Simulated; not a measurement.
## HfW2: input and output

Input file of the program:

```yaml
crystal:
  lattice:
    - [0.0, 3.831385, 3.831385]
    - [3.831385, 0.0, 3.831385]
    - [3.831385, 3.831385, 0.0]
  atoms:
    - { symbol: W, position: [0.625, 0.625, 0.625] }
    - { symbol: W, position: [0.125, 0.625, 0.625] }
    - { symbol: W, position: [0.625, 0.625, 0.125] }
    - { symbol: W, position: [0.625, 0.125, 0.625] }
    - { symbol: Hf, position: [0.0, 0.0, 0.0] }
    - { symbol: Hf, position: [0.25, 0.25, 0.25] }
  symmetry: { tolerance: 0.0003 }
kpoints:
  mp_grid: { grid: [6, 6, 6], shift: [0, 0, 0] }
  band_path:
    path:
      - [0.375, 0.375, 0.75]
      - [0.0, 0.0, 0.0]
      - [0.5, 0.5, 0.5]
      - [0.5, 0.25, 0.75]
      - [0.5, 0.0, 0.5]
    npoints: 13
magnetization:
  spin_polarized: false
scf:
  occupations: { method: fermi_dirac, width: 0.0118 }
  lower_state_search: "off"
  max_iter: 200
hamiltonian:
  pseudopotentials: { kind: paw }
  xc: pbe
basis:
  ecutwfc: 420
  fft_grid_basis: typed
output:
  forces: true
  stress: true
  eigenvalues: true
  bader: true
  populations: true
  elf: true
  write_potential: true
  volumetric_format: npy
  dos:
    e_range: [-12, 8]
    de: 0.05
    projected: { site_lists: { Hf: [Hf], W: [W] } }
checkpoint:
  read: saved_state
```

The run starts from an earlier solution of this cell. 

Excerpt of what it printed:

```
Pseudopotentials: kind: paw
Pseudopotential: W, paw, valence charge 14, recommended cutoff 420 eV (normal), W.paw
Pseudopotential: Hf, paw, valence charge 26, recommended cutoff 420 eV (normal), Hf.paw
Functional definition: PBE
  exchange = pbe_x(kappa = kappa, mu = beta*pi^2/3)
  correlation = pbe_c(beta = beta)
Crystal: 6 atoms, lattice volume = 112.486 Å³
Basis set: ecut = 420 eV, 2133 PW (Γ), exchange–correlation on 80×80×80 points (8 copies of the dense FFT grid, shifted against one another)
Bands: 65, of which v1, the nominal top of the filled ones, is band 54 counted from 1 (53 counted from 0)
Symmetry: 48 space group operations
Space group: Fd-3m (ITA 227), of the structure as read, at distance tolerance 1.4e-3 Å
k-points: 16 of 216
Initial density: read from a saved state, or passed on in memory by an earlier SCF of this step, an earlier step, the calling program or the single point that the run made first
Functional: x = pbe(κ = 0.804, μ = 0.2195), c = pbe(β = 0.0667)
SCF iter   1: F=—  Δρ=2.05e-3  dr2=1.28e-2
SCF iter   2: F=—  Δρ=9.75e-4  dr2=2.56e-3
SCF iter   3: F=—  Δρ=1.94e-4  dr2=3.63e-5
SCF iter   4: F=—  Δρ=7.65e-5  dr2=6.64e-6
SCF iter   5: F=—  Δρ=2.29e-5  dr2=3.93e-7
SCF iter   6: F=-72982.9652 eV  Δρ=4.35e-6  dr2=1.51e-8
Free energy (F): -72982.9652 eV
Harris-Foulkes:  -72982.9652 eV  (|F-HF|=5.20e-9)
Internal energy: -72982.9612 eV  (E = F + TS)
E sigma→0 (E₀):  -72982.9632 eV
Entropy (-TS):   -0.0040 eV (-0.669 meV/atom)
Fermi energy:    20.0398 eV
--- Per-component energies (eV) ---
  E_band       = -341.5089
  E_kinetic    = 2633.2946
  E_local      = -13229.3425  (includes V_loc(G=0)·N_el)
  E_nonlocal   = -2485.4795
  E_hartree    = 5935.6847
  E_xc         = -1663.2655
  E_vxc        = -1481.5267  (∫ρ·V_xc dr)
  E_paw        = -48103.1446  (= ΣΔE_a)
  E_vpaw       = 2350.1797  (= ΣTr[D̂ρ^β])
  E_aug_tail   = -0.0002  (compensation charges beyond the density's cutoff)
  E_ewald      = -16070.7083
  E_smearing   = -0.0040  (= −TS)
--- Stress (GPa, compression-positive) ---
       -3.7320       0.0000       0.0000
        0.0000      -3.7320       0.0000
        0.0000       0.0000      -3.7320
  P = ⅓ Tr σ = -3.7320 GPa (-37.320 kbar)
--- Löwdin populations: 6 sites ---
  site symbol       q [e]
     0      W     13.9031
     1      W     13.9031
     2      W     13.9031
     3      W     13.9031
     4     Hf     25.8422
     5     Hf     25.8422
  spilling = 0.0065 (of n_electrons = 108.0000)
```

Origin: a known structure type with other elements, at an estimated volume, so it need not be a known compound.

The run behind this (6 atoms in its input) took 59 s of wall time on one thread (processor not recorded). The program was a development build.
